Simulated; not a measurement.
Structure: Ga2SbP, ordered on the zincblende lattice (Cm) with 8 atoms a cell, at its r2SCAN minimum. The symmetry is Cm (No. 8, monoclinic); a = 13.526 Å, b = 4.094 Å, c = 7.101 Å, β = 100.0° in the conventional setting, 24.20 Å³ an atom. Around P lie 4 Ga at 2.38–2.42 Å; around Sb lie 4 Ga at 2.60–2.64 Å; around P lie 4 Ga at 2.36–2.43 Å; around Sb lie 4 Ga at 2.60–2.65 Å; around Ga lie 2 P at 2.42 Å and 2 Sb at 2.62–2.64 Å; around Ga lie 2 P at 2.39 Å and 2 Sb at 2.60 Å; around Ga lie 3 P at 2.38–2.43 Å and 1 Sb at 2.65 Å; around Ga lie 1 P at 2.36 Å and 3 Sb at 2.60–2.63 Å.

```cif
data_structure
_symmetry_space_group_name_H-M 'Cm'
_symmetry_Int_Tables_number 8
_cell_length_a 13.5265
_cell_length_b 4.0944
_cell_length_c 7.1006
_cell_angle_alpha 90.000
_cell_angle_beta 100.050
_cell_angle_gamma 90.000
_cell_volume 387.22
loop_
_atom_site_label
_atom_site_type_symbol
_atom_site_symmetry_multiplicity
_atom_site_Wyckoff_symbol
_atom_site_fract_x
_atom_site_fract_y
_atom_site_fract_z
_atom_site_occupancy
P1 P 2 a 0.49829 0.50000 0.98919 1
Sb1 Sb 2 a 0.00164 0.50000 0.50524 1
P2 P 2 a 0.25359 0.00000 0.76112 1
Sb2 Sb 2 a 0.24707 0.50000 0.24293 1
Ga1 Ga 2 a 0.05044 0.50000 0.16108 1
Ga2 Ga 2 a 0.07442 0.00000 0.71028 1
Ga3 Ga 2 a 0.31973 0.50000 0.91964 1
Ga4 Ga 2 a 0.30481 0.00000 0.46052 1
```

3 runs of a PAW code on this cell differ in the functional (and in the settings that go with it). Levels are in eV from each run's valence top; v1 is the last filled band, c1 the first empty one.

Run A, mean stress +0.3 GPa (compression positive):

| point | v5 | v3 | v1 | c1 | c2 | c3 |
| --- | --- | --- | --- | --- | --- | --- |
| Γ | -1.56 | -0.37 | 0.00 | 1.12 | 1.20 | 2.42 |
| C | -3.55 | -2.57 | -1.55 | 2.34 | 2.45 | 2.84 |
| Y₂ | -1.51 | -0.96 | -0.32 | 1.08 | 1.27 | 1.63 |

Run B, mean stress 0.0 GPa (compression positive):

| point | v5 | v3 | v1 | c1 | c2 | c3 |
| --- | --- | --- | --- | --- | --- | --- |
| Γ | -1.51 | -0.37 | 0.00 | 0.73 | 0.81 | 2.02 |
| C | -3.40 | -2.48 | -1.53 | 1.96 | 2.06 | 2.42 |
| Y₂ | -1.47 | -0.95 | -0.33 | 0.69 | 0.88 | 1.29 |

Run C, mean stress +2.2 GPa (compression positive):

| point | v5 | v3 | v1 | c1 | c2 | c3 |
| --- | --- | --- | --- | --- | --- | --- |
| Γ | -1.44 | -0.36 | 0.00 | 0.36 | 0.48 | 1.74 |
| C | -3.28 | -2.38 | -1.46 | 1.71 | 1.80 | 2.12 |
| Y₂ | -1.41 | -0.91 | -0.31 | 0.41 | 0.63 | 1.05 |

Question: Match the runs to PBE, r2SCAN, HSE06.

Answer: A is HSE06, B is r2SCAN, C is PBE. In order of the gap: PBE 0.36, r2SCAN 0.69, HSE06 1.08 eV.

No spin polarisation and no zero-point or thermal motion; the cell was built from a prototype and may be hypothetical.

Spin-orbit coupling is left out, which matters wherever the heavy atoms make up the band edges.

The program warns that its thresholds are loose for a hybrid's stress.

The meshes of the hybrids are coarse, so their gaps aren't converged to the digits shown.

Wall time of the runs with 8 atoms in the input: PBE band structure, 28 s; r2SCAN single point, 34 s; PBE relaxation, 77 s; r2SCAN relaxation, 2.7 min; HSE06 single point, 3.7 min. They ran on 4 threads of Arm Neoverse V1. Launch command: `dft run input.yaml --threads 4 --pin off --max-ram 6451MiB --backend cpu --events-out ev --progress --plain --runs-dir out`. This isn't a like-for-like benchmark. The hosts were shared with other jobs. The program was a development build.
